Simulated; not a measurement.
## Two states of SnBHW

```xyz
8
Lattice="0.0000 6.8513 0.0000 3.9556 0.0000 0.0000 0.0000 0.0000 4.4812" Properties=species:S:1:pos:R:3 pbc="T T T"
H     1.9780    1.1418    4.3199
H     0.0002    4.5674    4.3199
Sn    3.9554    2.2839    2.0009
Sn    1.9776    5.7096    2.0009
B     1.9780    1.1418    2.7622
B     0.0002    4.5674    2.7622
W     0.0000    0.0000    0.0000
W     1.9778    3.4257    0.0000
```

Method: PBEsol; PAW, plane waves to 420 eV, 3×5×4 Γ-centred mesh, tetrahedron occupations, atoms fixed.

State A: W7 up, W8 down (collinear spin). State B: W7 up, W8 up (collinear spin).

Task: Which state is lower, and how do they differ?

Result: State B is lower by 1.8 meV an atom at zero smearing. So small a gap isn't resolved on this mesh where a state is a metal.

```
state  free energy (meV/atom)  largest moment in a small sphere (μB)  net moment (μB/cell)  gap on mesh (eV)  pressure (GPa)  largest force (eV/Å)
    A                     1.8                                   1.00                  0.00             metal           -19.1                  2.36
    B                     0.0                                   1.27                  4.85             metal           -17.5                  2.19
```

Origin: a known structure type with other elements, at an estimated volume, so it need not be a known compound. Caveats: empty levels are not fully converged; the k mesh is coarse if the cell is a metal; atoms or cell far from equilibrium; forces and stress under tetrahedra may miss the slope of the energy.

Run times: of two timed runs behind this (inputs of 8 atoms), the shorter needed 2.6 min of wall time and the longer 2.7 min, on one thread (processor not recorded). The program was a development build.
